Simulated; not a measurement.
The elements of this relaxed trial crystal are hidden behind letters.

```
lattice vectors (Å)
  -1.8126    1.8126   11.7073
   1.8126   -1.8126   11.7073
   1.8126    1.8126  -11.7073
fractional positions
X 0.4259 0.4259 0.0000
X 0.7105 0.7105 0.0000
X 0.2895 0.2895 0.0000
X 0.5741 0.5741 0.0000
X 0.0000 0.0000 0.0000
Z 0.8774 0.8774 0.0000
Z 0.1226 0.1226 0.0000
```

Theory: DFT PBE, scalar-relativistic, plane waves, PAW. Plane waves to 420 eV, a 12×12×12 mesh through Γ for the 7-atom cell and 0.10 eV Gaussian smearing; no spin polarisation.

| Property | Result |
| --- | --- |
| Space group | I4/mmm (No. 139) |
| Conventional cell | a = 3.625 Å, c = 23.415 Å |
| Volume per atom | 21.98 Å³ |
| Density | 3.02 g/cm³ |
| Formation energy | −0.41 eV/atom |
| Gap on the 12×12×12 mesh of the 7-atom cell | 0 eV (a metal) |

Energies are uncorrected and count from the elements' standard states at the same level.

Question: X is an s-block element of period 3 and Z is a p-block element of period 4. Which elements are they?

Answer: X = Mg, Z = Se, so the formula is Mg5Se2. Density times volume gives a mean mass of 3.02 × 21.98/1.6605 = 40.0 u per atom, and this set has 39.9 u. Among the elements that the hints allow, noble gases aside, only these give it. Around Mg on a site of symmetry 4mm lie 4 Se at 2.80 Å, 5 Mg at 3.10–3.19 Å and 5 Mg at 3.47–3.63 Å; around Mg on a second site of symmetry 4mm lie 5 Mg at 3.16–3.19 Å, 4 Se at 3.29 Å, 4 Mg at 3.63 Å and 1 Se at 3.91 Å; Se has 5 Mg at 2.80–2.87 Å, 4 Mg at 3.29 Å, 4 Se at 3.63 Å and 1 Mg at 3.91 Å; 1 more site not described.

Symmetry constrained the relaxation, so the result can be a saddle point. Another cell of the same search, in R-3m, lies 141 meV/atom lower, so this cell isn't the stable form at this level.

Timing: 3 of the runs behind this (PBE cell relaxation; inputs of 7 atoms) needed 55 s to 4.2 min of wall time each, on one thread of Intel Xeon 6975P-C (Granite Rapids). Launch command: `dft run input.yaml --threads 1 --pin off --max-ram 2560MiB --backend cpu --events-out ev --progress --plain --runs-dir out`. The hosts were shared, and the program was a development build.
